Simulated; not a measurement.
# 6-layer 2H-MoSSe (2H stacking) in a perpendicular field

What dipole does a perpendicular field induce in the 6-layer 2H-MoSSe (2H stacking)? A positive field points along +c.

Calculated with an electronic-structure code; plane-wave DFT, PBE-D3(BJ), built-in PAW.

### Step 1. Set-up

The cell holds 18 atoms: 6 Se, 6 Mo and 6 S. Its edges and angles: a = 3.250 Å, b = 3.250 Å, c = 102.208 Å, α = 90.0°, β = 90.0°, γ = 120.0°. Regions: layer 1: 2H-MoSSe, 3 atoms (1 Se, 1 Mo and 1 S); layer 2: 2H-MoSSe, 3 atoms (1 Se, 1 Mo and 1 S); layer 3: 2H-MoSSe, 3 atoms (1 Se, 1 Mo and 1 S); layer 4: 2H-MoSSe, 3 atoms (1 Se, 1 Mo and 1 S); layer 5: 2H-MoSSe, 3 atoms (1 Se, 1 Mo and 1 S); layer 6: 2H-MoSSe, 3 atoms (1 Se, 1 Mo and 1 S). Vacuum lies along c.

### Step 2. Relaxation

The starting cell is a guess, so the in-plane lattice and the atoms are relaxed first, with the slab cut off from its images along the normal.

input.yaml reads:

```yaml
crystal:
  lattice:
    - [3.25, 0.0, 0.0]
    - [-1.625, 2.8145825623, 0.0]
    - [0.0, 0.0, 102.2084282726]
  atoms:
    - { symbol: Se, position: [0.3333333333, 0.6666666667, 0.3258048339] }
    - { symbol: Mo, position: [0.0, 0.0, 0.3434983402] }
    - { symbol: S, position: [0.3333333333, 0.6666666667, 0.3590024032] }
    - { symbol: Se, position: [0.0, 0.0, 0.3888433865] }
    - { symbol: Mo, position: [0.3333333333, 0.6666666667, 0.4065368928] }
    - { symbol: S, position: [0.0, 0.0, 0.4220409558] }
    - { symbol: Se, position: [0.3333333333, 0.6666666667, 0.4518819391] }
    - { symbol: Mo, position: [0.0, 0.0, 0.4695754453] }
    - { symbol: S, position: [0.3333333333, 0.6666666667, 0.4850795084] }
    - { symbol: Se, position: [0.0, 0.0, 0.5149204916] }
    - { symbol: Mo, position: [0.3333333333, 0.6666666667, 0.5326139979] }
    - { symbol: S, position: [0.0, 0.0, 0.5481180609] }
    - { symbol: Se, position: [0.3333333333, 0.6666666667, 0.5779590442] }
    - { symbol: Mo, position: [0.0, 0.0, 0.5956525505] }
    - { symbol: S, position: [0.3333333333, 0.6666666667, 0.6111566135] }
    - { symbol: Se, position: [0.0, 0.0, 0.6409975968] }
    - { symbol: Mo, position: [0.3333333333, 0.6666666667, 0.658691103] }
    - { symbol: S, position: [0.0, 0.0, 0.6741951661] }
  periodic: [true, true, false]
kpoints:
  mp_grid: { grid: [12, 12, 1] }
hamiltonian:
  xc: pbe
  dispersion: d3bj
scf:
  occupations: { method: fermi_dirac, width: 0.05 }
  convergence: { dr2_threshold: 1.0e-09 }
relax:
  f_tol: 0.004
  max_steps: 90
  cell: {}
output:
  write_potential: true
  write_density: true
  volumetric_format: npy
```

Started as:

```console
dft run input.yaml --threads 4 --pin off --max-ram 16384MiB --backend cpu --events-out ev --progress --plain --runs-dir out
```

Numbers of over 12 decimals in the logs are rounded to 6 here.

Output:

```text
Warning: relax.cell: scf.convergence.dr2_threshold = 1e-9 eV is looser than the 8.65331060491e-11 eV advised for a relaxation that steers and ends on the stress (1e-10 eV for each atom of the cell: 18, times the square of relax.cell.stress_2d_tol = 0.05 N/m over 45.6 Å (the atoms' height at the walk's start and 5 Å past either face), 1.096e-2 GPa, over a crystal's default 0.05). What an SCF threshold leaves in a stress goes as its square root, and in the free energy as the threshold itself, and one threshold admits the most on a small cell: [figures from the program's tests cut] Set scf.convergence.dr2_threshold to 8.65331060491e-11 eV or tighter. [rest of the remark cut]
Engine: dft, aarch64-unknown-linux-gnu
Pseudopotentials: kind: paw
Pseudopotential: Se, paw, valence charge 16, recommended cutoff 420 eV (normal), Se.paw
Pseudopotential: Mo, paw, valence charge 14, recommended cutoff 420 eV (normal), Mo.paw
Pseudopotential: S, paw, valence charge 6, recommended cutoff 420 eV (normal), S.paw
Functional definition: PBE
  parameter kappa = 0.804
  parameter beta = 0.066725
  exchange = pbe_x(kappa = kappa, mu = beta*pi^2/3)
  correlation = pbe_c(beta = beta)
Crystal: 18 atoms, lattice volume = 934.941 Å³
Basis set: ecut = 420 eV, 18629 PW (Γ), exchange–correlation on 48×48×1440 points (8 copies of the dense FFT grid, shifted against one another)
Bands: 130, of which v1, the nominal top of the filled ones, is band 108 counted from 1 (107 counted from 0)
Symmetry: 6 space group operations
Space group: P3m1 (ITA 156), of the structure as read, at distance tolerance 9.8e-5 Å
k-points: 19 of 144 (time reversal used)
Non-local potential: Se, projectors of the file, l = 0: 2, l = 1: 2, l = 2: 3, l = 3: 1
Non-local potential: Mo, projectors of the file, l = 0: 3, l = 1: 2, l = 2: 2, l = 3: 1
Non-local potential: S, projectors of the file, l = 0: 2, l = 1: 2, l = 2: 2
PAW form: soft (Blöchl's): semilocal exchange-correlation on the pseudo side does not see the compensation charge
PAW one-centre angular grid: Se, 590 points (default); XC on 64 Gauss nodes
PAW one-centre angular grid: Mo, 590 points (default); XC on 64 Gauss nodes
PAW one-centre angular grid: S, 110 points (default); XC on 64 Gauss nodes
Initial density: superposition of atomic densities (neutral atoms: chi_scale 0, normalization atom), corrected by the library's trained network
Initial wavefunctions: pseudopotential atomic-orbital guess
Functional: x = pbe(κ = 0.804, μ = 0.219515), c = pbe(β = 0.066725)
SCF iter   1: F=—  HF=-67983.675303 eV  |F-HF|=—  |Δ(HF+E_count)|=         —  Δρ=5.07e-3  dr2=3.73e1  ethr=1.77e-3  ⟨swp⟩=10.1  Hψ=13344  notcnv=0  defer=21
preconditioner: auto → LDOS  [metal: Δε(μ)=0.015 eV  Ē_g=7.426 eV  σ=0.050 eV  W_gap=0.07  n_scr=68 (ndim 8)  ℏωp=12.6 eV  f_vac=0.619  D(μ)=5.15/eV (n_scr^D=32)  β→1.0]
SCF iter   2: F=—  HF=-67983.902283 eV  |F-HF|=—  |Δ(HF+E_count)|=   2.27e-1  Δρ=7.19e-3  dr2=2.40e0  ethr=1.77e-3  ⟨swp⟩=2.9  Hψ=3445  notcnv=0  defer=168
SCF iter   3: F=—  HF=-67983.694398 eV  |F-HF|=—  |Δ(HF+E_count)|=   2.08e-1  Δρ=3.85e-3  dr2=9.42e-1  ethr=1.11e-3  ⟨swp⟩=3.0  Hψ=3304  notcnv=0  defer=171
SCF iter   4: F=—  HF=-67983.644822 eV  |F-HF|=—  |Δ(HF+E_count)|=   4.96e-2  Δρ=2.60e-3  dr2=1.15e0  ethr=4.36e-4  ⟨swp⟩=3.8  Hψ=4184  notcnv=0  defer=189
SCF iter   5: F=—  HF=-67983.604535 eV  |F-HF|=—  |Δ(HF+E_count)|=   4.03e-2  Δρ=8.84e-4  dr2=3.12e-1  ethr=4.36e-4  ⟨swp⟩=3.4  Hψ=3496  notcnv=0  defer=188
SCF iter   6: F=—  HF=-67983.602351 eV  |F-HF|=—  |Δ(HF+E_count)|=   2.18e-3  Δρ=7.31e-4  dr2=1.54e-1  ethr=1.45e-4  ⟨swp⟩=3.0  Hψ=3282  notcnv=0  defer=177
SCF iter   7: F=—  HF=-67983.600675 eV  |F-HF|=—  |Δ(HF+E_count)|=   1.68e-3  Δρ=6.46e-4  dr2=5.00e-2  ethr=7.11e-5  ⟨swp⟩=1.9  Hψ=2562  notcnv=0  defer=176
SCF iter   8: F=—  HF=-67983.600549 eV  |F-HF|=—  |Δ(HF+E_count)|=   1.26e-4  Δρ=5.28e-4  dr2=8.90e-3  ethr=2.32e-5  ⟨swp⟩=1.9  Hψ=2689  notcnv=0  defer=176
SCF iter   9: F=—  HF=-67983.601091 eV  |F-HF|=—  |Δ(HF+E_count)|=   5.43e-4  Δρ=3.39e-4  dr2=1.73e-3  ethr=4.12e-6  ⟨swp⟩=2.5  Hψ=3185  notcnv=0  defer=173
SCF iter  10: F=—  HF=-67983.601337 eV  |F-HF|=—  |Δ(HF+E_count)|=   2.46e-4  Δρ=2.39e-4  dr2=6.65e-4  ethr=7.99e-7  ⟨swp⟩=2.6  Hψ=3704  notcnv=0  defer=168
SCF iter  11: F=—  HF=-67983.601449 eV  |F-HF|=—  |Δ(HF+E_count)|=   1.12e-4  Δρ=1.34e-4  dr2=1.62e-4  ethr=3.08e-7  ⟨swp⟩=2.9  Hψ=3458  notcnv=0  defer=168
SCF iter  12: F=—  HF=-67983.601503 eV  |F-HF|=—  |Δ(HF+E_count)|=   5.38e-5  Δρ=6.29e-5  dr2=8.09e-5  ethr=7.52e-8  ⟨swp⟩=3.0  Hψ=3805  notcnv=0  defer=168
SCF iter  13: F=—  HF=-67983.601422 eV  |F-HF|=—  |Δ(HF+E_count)|=   8.10e-5  Δρ=2.69e-5  dr2=1.06e-5  ethr=3.74e-8  ⟨swp⟩=2.7  Hψ=3491  notcnv=0  defer=165
SCF iter  14: F=—  HF=-67983.601243 eV  |F-HF|=—  |Δ(HF+E_count)|=   1.79e-4  Δρ=1.55e-5  dr2=8.32e-6  ethr=4.93e-9  ⟨swp⟩=3.3  Hψ=4287  notcnv=0  defer=162
SCF iter  15: F=—  HF=-67983.601243 eV  |F-HF|=—  |Δ(HF+E_count)|=   6.20e-8  Δρ=7.82e-6  dr2=1.21e-6  ethr=3.85e-9  ⟨swp⟩=2.7  Hψ=3302  notcnv=0  defer=162
SCF iter  16: F=—  HF=-67983.601243 eV  |F-HF|=—  |Δ(HF+E_count)|=   2.16e-7  Δρ=4.64e-6  dr2=7.58e-7  ethr=5.61e-10  ⟨swp⟩=3.3  Hψ=4466  notcnv=0  defer=159
SCF iter  17: F=—  HF=-67983.601243 eV  |F-HF|=—  |Δ(HF+E_count)|=   1.34e-9  Δρ=3.39e-6  dr2=1.26e-7  ethr=3.51e-10  ⟨swp⟩=2.8  Hψ=3385  notcnv=0  defer=159
SCF iter  18: F=—  HF=-67983.601243 eV  |F-HF|=—  |Δ(HF+E_count)|=   5.69e-8  Δρ=2.56e-6  dr2=7.23e-8  ethr=5.83e-11  ⟨swp⟩=3.1  Hψ=3696  notcnv=0  defer=159
SCF iter  19: F=—  HF=-67983.601243 eV  |F-HF|=—  |Δ(HF+E_count)|=   7.54e-8  Δρ=1.08e-6  dr2=1.65e-8  ethr=3.35e-11  ⟨swp⟩=2.7  Hψ=4045  notcnv=0  defer=159
SCF iter  20: F=—  HF=-67983.601243 eV  |F-HF|=—  |Δ(HF+E_count)|=   2.89e-8  Δρ=5.78e-7  dr2=5.57e-9  ethr=7.65e-12  ⟨swp⟩=3.1  Hψ=4171  notcnv=0  defer=159
SCF iter  21: F=—  HF=-67983.601243 eV  |F-HF|=—  |Δ(HF+E_count)|=   1.40e-8  Δρ=3.21e-7  dr2=1.41e-9  ethr=2.58e-12  ⟨swp⟩=2.9  Hψ=3765  notcnv=0  defer=159
SCF iter  22: F=-67983.601243 eV  HF=-67983.601243 eV  |F-HF|=7.92e-9  |Δ(HF+E_count)|=   6.26e-9  Δρ=1.73e-7  dr2=7.19e-10  ethr=1.00e-12  ⟨swp⟩=10.8  Hψ=16500  notcnv=0
SCF 1 converged in 22 iterations: F = -67983.601243 eV  dr2 = 7.19e-10
  greatest PAW one-centre occupation: 1.000 electrons in one spin orbital (limit 2), on the Se atom at site 9 (counted from 0), in its partial waves of l = 2
[...]
Initial wavefunctions: pseudopotential atomic-orbital guess (no wavefunctions were taken with the density)
iter 1 solved again at ethr=5.32e-7 eV; its pass at ethr=3.10e-3 eV (dr2=1.15e-3 eV) is discarded
SCF iter   1: F=—  HF=-67984.464415 eV  |F-HF|=—  |Δ(HF+E_count)|=         —  Δρ=1.91e-5  dr2=5.33e-7  ethr=5.32e-7  ⟨swp⟩=6.1  Hψ=24208  notcnv=0
eigensolver tolerance schedule: the retry pair's looser diagonalisation over-reported the residual by 2153.55 of it (diagonalisation noise at 0.59 of the residual, at the tolerance the schedule requests for it); recorded, not acted on — ethr = c·dr2/N_el stays at c = 1.0e-1
SCF iter   2: F=—  HF=-67984.464205 eV  |F-HF|=—  |Δ(HF+E_count)|=   2.11e-4  Δρ=4.30e-6  dr2=3.81e-7  ethr=2.47e-10  ⟨swp⟩=5.3  Hψ=8560  notcnv=0
SCF iter   3: F=—  HF=-67984.464205 eV  |F-HF|=—  |Δ(HF+E_count)|=   7.63e-9  Δρ=4.80e-6  dr2=9.68e-7  ethr=1.76e-10  ⟨swp⟩=3.0  Hψ=5133  notcnv=0
SCF iter   4: F=—  HF=-67984.464204 eV  |F-HF|=—  |Δ(HF+E_count)|=   1.07e-7  Δρ=1.83e-6  dr2=9.96e-8  ethr=1.76e-10  ⟨swp⟩=3.0  Hψ=4322  notcnv=0
SCF iter   5: F=—  HF=-67984.464204 eV  |F-HF|=—  |Δ(HF+E_count)|=   1.35e-8  Δρ=8.05e-7  dr2=1.36e-8  ethr=4.61e-11  ⟨swp⟩=2.9  Hψ=3738  notcnv=0
SCF iter   6: F=—  HF=-67984.464204 eV  |F-HF|=—  |Δ(HF+E_count)|=   2.26e-9  Δρ=3.75e-7  dr2=6.14e-9  ethr=6.32e-12  ⟨swp⟩=3.5  Hψ=5032  notcnv=0
SCF iter   7: F=—  HF=-67984.464204 eV  |F-HF|=—  |Δ(HF+E_count)|=   2.42e-9  Δρ=2.55e-7  dr2=3.10e-9  ethr=2.84e-12  ⟨swp⟩=3.0  Hψ=4063  notcnv=0
SCF iter   8: F=—  HF=-67984.464204 eV  |F-HF|=—  |Δ(HF+E_count)|=   2.65e-9  Δρ=1.66e-7  dr2=1.18e-9  ethr=1.43e-12  ⟨swp⟩=2.6  Hψ=3371  notcnv=0
SCF iter   9: F=-67984.464204 eV  HF=-67984.464204 eV  |F-HF|=3.27e-9  |Δ(HF+E_count)|=   1.88e-9  Δρ=7.90e-8  dr2=1.89e-10  ethr=1.00e-12  ⟨swp⟩=13.7  Hψ=17655  notcnv=0
SCF 14 converged in 9 iterations: F = -67984.464204 eV  dr2 = 1.89e-10
relax step  14: F+E_penalty+E_count = -67984.46420441 eV  Δ(F+E_penalty+E_count) = +9.766e-4 eV  max|allowed force component| = 8.115e-4 eV/Å  Δτ_max = 0.0000 Å  P = +0.006 N/m  Ω = 913.750 Å³  fix = [c, alpha, beta]  reactions: c +0.000 N/m  stress off target by 6.16e-3 N/m on what of the cell is left free  SCF on the basis re-selected at this cell (its energy is not comparable with the rows above)  (9 SCF iters)
basis re-selected at this cell: Δ(F+E_penalty+E_count) = +9.766e-4 eV, ΔP = +0.009 N/m vs the last step (what re-selecting the basis moved, of the pressure what is left beyond the Pulay correction that the steps carried, after the strain that the cell walked since its last selection, with what the two solves' SCF thresholds leave and, on support functions, any second-order correction that the steps lacked; it is no m [...]
WARN: The output density's exchange-correlation potential varies sharply where the density is thin. Do not read a vacuum level from v_tot or v_xc, or from such a field of the output density. On a cell that repeats whose density bears no net charge and no dipole along the vacuum's axis use v_es (v_loc + v_h of the components); under efield.dipole_correction with no amplitude use v_es + v_field, which holds any externa [...]
SCF converged after 9 iterations
Free energy (F): -67984.464204 eV
Harris-Foulkes:  -67984.464204 eV  (|F-HF|=3.27e-9)
Internal energy: -67984.457119 eV  (E = F + TS)
E sigma→0 (E₀):  -67984.460662 eV
Entropy (-TS):   -0.007085 eV (-0.394 meV/atom)
Fermi energy:    -4.758545 eV
--- Per-component energies (eV) ---
  E_band       = -6589.587674
  E_kinetic    = 4012.112995
  E_local      = -6277521.062685  (includes V_loc(G=0)·N_el)
  E_nonlocal   = -2546.277478
  E_hartree    = 3135771.776791
  E_xc         = -2316.716192
  E_vxc        = -2498.675266  (∫ρ·V_xc dr)
  E_paw        = -34276.918421  (= ΣΔE_a)
  E_vpaw       = 420.760553  (= ΣTr[D̂ρ^β])
  E_aug_tail   = -0.003346  (compensation charges beyond the density's cutoff)
  E_ewald      = 3108900.510429
  E_disp       = -7.879214  (pairwise vdW)
  E_smearing   = -0.007085  (= −TS)
  E_closure    = 0.000000  (closes the sum)
  Σ components = -67984.464204   (vs F -67984.464204, Δ=0.00e0)
--- Forces (eV/Å), atoms counted from 1 ---
  atom   1  Se     0.00000000     0.00000000     0.00081171
  atom   2  Mo     0.00000000     0.00000000     0.00030141
  atom   3  S      0.00000000    -0.00000000    -0.00043158
  atom   4  Se     0.00000000     0.00000000    -0.00046069
  atom   5  Mo     0.00000000     0.00000000     0.00071266
  atom   6  S     -0.00000000     0.00000000    -0.00017293
  atom   7  Se     0.00000000     0.00000000    -0.00007101
  atom   8  Mo     0.00000000     0.00000000    -0.00008955
  atom   9  S      0.00000000     0.00000000     0.00026577
  atom  10  Se     0.00000000     0.00000000    -0.00004405
  atom  11  Mo     0.00000000     0.00000000     0.00067346
  atom  12  S      0.00000000     0.00000000    -0.00073214
  atom  13  Se     0.00000000     0.00000000    -0.00062597
  atom  14  Mo     0.00000000     0.00000000     0.00073237
  atom  15  S      0.00000000     0.00000000    -0.00032658
  atom  16  Se     0.00000000     0.00000000     0.00016099
  atom  17  Mo    -0.00000000     0.00000000    -0.00009909
  atom  18  S      0.00000000     0.00000000    -0.00060073
  max |Σ_I F_I| component: 4.05e-6 eV/Å
--- 2D stress c σ (N/m, compression-positive) ---
        0.006159       0.000000      -0.000000
        0.000000       0.006159      -0.000000
       -0.000000      -0.000000       0.000000
  P = ½ c Tr σ = 0.0062 N/m
--- Band table (eV; the first three rows and the last of 19) ---
  k-point 0: bands = [... 104 lower, -5.4254, -5.2533, -5.0213, -4.6797, -3.4461, -3.4461, -3.1419, -3.1419, ... 18 higher]
  k-point 1: bands = [... 104 lower, -5.4694, -5.3206, -5.1526, -4.8328, -3.5922, -3.4514, -3.3845, -3.2650, ... 18 higher]
  k-point 2: bands = [... 104 lower, -5.8816, -5.6756, -5.4779, -5.2280, -4.1437, -3.8088, -3.6239, -3.5812, ... 18 higher]
  k-point 18: bands = [... 104 lower, -5.7901, -5.5810, -5.3639, -4.9564, -4.6131, -4.3044, -4.0853, -3.8774, ... 18 higher]
  the weakly bound empty levels are not read free of the cell's end (no_gap_told)
--- Relaxed structure (13 steps of the walk, 10 accepted, 1 SCFs on fresh bases) ---
  F+E_penalty+E_count = -67984.46420441 eV   max|allowed force component| = 8.115e-4 eV/Å   (the final SCF, on the basis selected at the relaxed cell)
  cell:  # Å, volume = 913.7505 Å³
    - [3.212959, -2.7416123996684894e-18, 0]
    - [-1.606479, 2.782504, 0]
    - [0, 0, 102.2084282726]
  atoms:
    - { symbol: Se, position: [0.333333, 0.666667, 0.332534] }
    - { symbol: Mo, position: [-1.347340976783685e-17, -2.7755575615628926e-17, 0.349287] }
    - { symbol: S, position: [0.333333, 0.666667, 0.364281] }
    - { symbol: Se, position: [-1.0294163766051596e-17, -2.7755575615628898e-17, 0.393266] }
    - { symbol: Mo, position: [0.333333, 0.666667, 0.410002] }
    - { symbol: S, position: [-6.832184360894447e-18, -2.7755575615628898e-17, 0.424976] }
    - { symbol: Se, position: [0.333333, 0.666667, 0.453926] }
    - { symbol: Mo, position: [-2.5230178017380586e-18, -2.775557561562892e-17, 0.470659] }
    - { symbol: S, position: [0.333333, 0.666667, 0.485631] }
    - { symbol: Se, position: [7.948427943988329e-19, -2.7755575615628898e-17, 0.514579] }
    - { symbol: Mo, position: [0.333333, 0.666667, 0.531312] }
    - { symbol: S, position: [4.271273697830668e-18, -2.7755575615628898e-17, 0.546283] }
    - { symbol: Se, position: [0.333333, 0.666667, 0.575230] }
    - { symbol: Mo, position: [8.584170451210494e-18, -2.7755575615628926e-17, 0.591965] }
    - { symbol: S, position: [0.333333, 0.666667, 0.606922] }
    - { symbol: Se, position: [1.219284466174843e-17, -2.7755575615628907e-17, 0.635759] }
    - { symbol: Mo, position: [0.333333, 0.666667, 0.652476] }
    - { symbol: S, position: [1.563227780965524e-17, -2.7755575615628907e-17, 0.667479] }
```

The job ended after 57 min (4 threads of Arm Neoverse N1, shared host; peak memory 3.9 GiB; 3.7 h of CPU time).

The steps of the relaxation:

| step | energy less that of the first step (eV) | largest force component (eV/Å) | volume (Å³) |
| --- | --- | --- | --- |
| 1 | 0.0000 | 1.5090 | 934.94 |
| 2 | 0.0761 | 2.3380 | 913.05 |
| 3 | -0.7746 | 0.3123 | 908.75 |
| 4 | -0.8036 | 0.1259 | 918.16 |
| 5 | -0.8340 | 0.0389 | 913.82 |
| 6 | -0.8564 | 0.0515 | 911.75 |
| 7 | -0.8583 | 0.0582 | 913.13 |
| 8 | -0.8526 | 0.0725 | 914.39 |
| 9 | -0.8627 | 0.0330 | 913.61 |
| 10 | -0.8634 | 0.0733 | 913.79 |
| 11 | -0.8639 | 0.0058 | 913.72 |
| 12 | -0.8639 | 0.0117 | 913.84 |
| 13 | -0.8639 | 0.0009 | 913.75 |
| 14* | -0.8630 | 0.0008 | 913.75 |

Relaxation steps marked * repeat the geometry before them on a plane-wave basis chosen anew for their cell, so energy and pressure can jump there. Relaxation steps 2, 8, 12 were tried and not accepted.

Forces are held to the 6 operations that the run works with; a distortion that breaks them can't arise in this run.

| cell as run | before | after | change |
| --- | --- | --- | --- |
| a (Å) | 3.250 | 3.213 | -1.1 % |
| b (Å) | 3.250 | 3.213 | -1.1 % |

The atoms that moved most (Å, along periodic axes as changes of fractional coordinates times the final cell, across vacuum about the mean position):

| atom | dx | dy | dz | length |
| --- | --- | --- | --- | --- |
| Se1 | 0.000 | 0.000 | 0.688 | 0.688 |
| S18 | 0.000 | 0.000 | -0.686 | 0.686 |
| Mo17 | 0.000 | 0.000 | -0.635 | 0.635 |
| Mo2 | 0.000 | 0.000 | 0.592 | 0.592 |
| S3 | 0.000 | 0.000 | 0.540 | 0.540 |
| Se16 | 0.000 | 0.000 | -0.535 | 0.535 |
| Se4 | 0.000 | 0.000 | 0.452 | 0.452 |
| S15 | 0.000 | 0.000 | -0.433 | 0.433 |

This step gave:

```
energy at zero smearing : -67984.4607 eV
```

The lattice constant a goes from 3.250 to 3.213 Å.

(Part 1 of 3 ends here.)

[Logs are printed without paths, hosts, clocks, repeated set-up lines and the standing remarks that a program may print on its own settings, such as how far it seeks lower states.]

[Hosts, paths, dates, database ids (printed as entryN), source tags and the programs' standing remarks are cut or masked in the printed files.]

[Maps of the electrostatic potential energy from the program leave out the sawtooth potential of an applied field or a dipole correction, so their vacuum need not be flat; planar profiles and work functions include it.]
